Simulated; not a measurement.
## Cr, diamond: geometry optimisation

The calculation used an electronic-structure code, DFT, RPBE, plane waves (420 eV) with PAW, scalar-relativistic. The PAW files were generated under PBE, with cores re-solved for the functional.

k-point mesh 11×11×11, Fermi-Dirac smearing 0.05 eV, starting moments 1.50 ×2 μB. Cell and atoms relax.

Starting structure:

```yaml
crystal:
  lattice:
    - [0.0, 2.5297724266, 2.5297724266]
    - [2.5297724266, 0.0, 2.5297724266]
    - [2.5297724266, 2.5297724266, 0.0]
  atoms:
    - { symbol: Cr, position: [0.125, 0.125, 0.125], spin: 1.5 }
    - { symbol: Cr, position: [0.875, 0.875, 0.875], spin: 1.5 }
hamiltonian:
  xc: rpbe
  pseudopotentials:
    kind: paw
    paw:
      Cr: "pseudopotentials/Cr.paw"
basis:
  ecutwfc: 420
  fft_grid_basis: typed
kpoints:
  mp_grid: { grid: [11, 11, 11], shift: [0, 0, 0] }
magnetization:
  spin_polarized: true
scf:
  occupations: { method: fermi_dirac, width: 0.05 }
relax:
  max_steps: 60
  f_tol: 0.01
  cell: {}
```

Question: The pressure at the start is 5.5 GPa. By how much does the volume change?

Answer: From 16.19 to 17.06 Å³ per atom, 5.4 %. The final cell has a = 5.149 Å.

Question: How much energy does the relaxation gain?

Answer: 14.5 meV per atom.

Question: Which magnetic state does it end in?

Answer: non-magnetic.

The RPBE relaxation behind this (2 atoms in its input) took 9.7 s (wall time) on 2 threads (processor not recorded). The program was a development build.
